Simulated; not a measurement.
**Energy ranking of Er2AlAs3 structures**

All numbers below come from an electronic-structure code, DFT PBE, scalar-relativistic, plane waves, PAW, and for the lanthanide a 4f-in-core norm-conserving potential. Settings: cutoff 770 eV, Γ-centred meshes spaced at most about 0.3 Å⁻¹, and about 0.25 Å⁻¹ or finer for metals (2π included), Gaussian smearing. No spin polarisation.

The zero of energy is the elements' standard structures at the same level; no fitted shifts are applied.

Temperature and zero-point effects are left out. Larger cells and other orderings weren't all tried, so the list isn't exhaustive. The reference form of As is held partly by dispersion forces, which this level lacks.

Invented guesses were relaxed alike, and ends that match in structure were merged. ΔE counts from the first row. Coordination counts As atoms around Al and Er (those within 1.25 times the shortest such distance or 1.15 times the sum of covalent radii, 1.27 where that leaves under three; a plus sign parts nearer from farther groups; the shortest distance is added where it exceeds 1.18 times the sum of covalent radii). The ends were matched against large subsets of the Crystallography Open Database and the Materials Project, so a missing match doesn't prove that a structure is unreported.

| # | reached from | type and space group | atoms | Å³/atom | coordination | ΔE (meV/atom) | gap on mesh (eV) | in databases |
| --- | --- | --- | --- | --- | --- | --- | --- | --- |
| 1 | Zr2CuSb3 type (P-4m2) | P-4m2 (No. 115) | 6 | 21.5 | Er 5+2, Al 4+4 | 0 | 0.00 | no match |
| 2 | La2CuSi3 type (P-6m2) | P-6m2 (No. 187) | 6 | 21.5 | Er 9, Al 3 | 293 | 0.00 | no match |
| 3 | TmB2Ir3 type (P6/mmm) | P6/mmm (No. 191) | 6 | 24.2 | Er 6, Al 12 from 3.8 Å | 318 | 0.00 | no match |
| 4 | random cell | P6/mmm (No. 191) | 6 | 36.5 | Er 6 from 3.8 Å, Al 6 | 1655 | 0.00 | no match |

The lowest: Space group P-4m2 (No. 115), tetragonal, a = 3.988 Å, c = 8.097 Å. Around Er lie 5 As at 2.82–2.90 Å, 2 Al at 3.22 Å and 2 As at 3.22 Å; Al is surrounded by 4 As at 2.82 Å, 4 Er at 3.22 Å and 4 As at 3.33 Å; As on a site of symmetry -4m2 has 4 Al at 2.82 Å, 4 Er at 3.22 Å and 4 As at 3.33 Å; around As on a site of symmetry 2mm lie 5 Er at 2.82–2.90 Å, 2 Al at 3.33 Å and 2 As at 3.33 Å. Its energy over the elements is −0.84 eV/atom. It lies below the elements, which doesn't yet make it stable against other compounds or structures. An observed structure of this formula, if there is one, may be missing.

```cif
data_structure
_symmetry_space_group_name_H-M 'P-4m2'
_symmetry_Int_Tables_number 115
_cell_length_a 3.9875
_cell_length_b 3.9875
_cell_length_c 8.0971
_cell_angle_alpha 90.000
_cell_angle_beta 90.000
_cell_angle_gamma 90.000
_cell_volume 128.75
loop_
_atom_site_label
_atom_site_type_symbol
_atom_site_symmetry_multiplicity
_atom_site_Wyckoff_symbol
_atom_site_fract_x
_atom_site_fract_y
_atom_site_fract_z
_atom_site_occupancy
Er1 Er 2 g 0.00000 0.50000 0.68767 1
Al1 Al 1 a 0.00000 0.00000 0.00000 1
As1 As 1 b 0.50000 0.50000 0.00000 1
As2 As 2 g 0.00000 0.50000 0.32920 1
```

The second: Space group P-6m2 (No. 187), hexagonal, a = 4.485 Å, c = 7.418 Å. Around Er lie 9 As at 3.13–3.24 Å, 3 Al at 3.24 Å, 1 Er at 3.51 Å and 1 Er at 3.91 Å; Al has 3 As at 2.59 Å and 6 Er at 3.24 Å; around As on its first site lie 3 As at 2.59 Å and 6 Er at 3.13 Å; around As on its second site lie 3 Al at 2.59 Å and 6 Er at 3.24 Å; 1 more site not described. Counting As atoms around Al and Er, the first has Er 5+2, Al 4+4 and the second has Er 9, Al 3. The second holds As–As nets (shortest 2.59 Å); in the first the shortest As–As distance is 3.33 Å. Cells relaxed within their symmetry can be saddle points.

```cif
data_structure
_symmetry_space_group_name_H-M 'P 1'
_symmetry_Int_Tables_number 1
_cell_length_a 4.4850
_cell_length_b 4.4850
_cell_length_c 7.4178
_cell_angle_alpha 90.000
_cell_angle_beta 90.000
_cell_angle_gamma 120.000
_cell_volume 129.22
loop_
_atom_site_label
_atom_site_type_symbol
_atom_site_fract_x
_atom_site_fract_y
_atom_site_fract_z
_atom_site_occupancy
Er1 Er 0.33333 0.66667 0.26360 1
Er2 Er 0.33333 0.66667 0.73640 1
Al1 Al 0.66667 0.33333 0.00000 1
As1 As 0.66667 0.33333 0.50000 1
As2 As 0.00000 0.00000 0.00000 1
As3 As 0.00000 0.00000 0.50000 1
```

Some types were kept out of the candidates beforehand, so the set may lack a known form.

The lanthanide is trivalent by construction, without f bands, f moments or other valences. The reference runs of the other elements, and any phases without the lanthanide, used 420 eV, which shifts energies against them by under 10 meV/atom. The lanthanide's reference is the lowest of its hcp, dhcp and fcc cells.
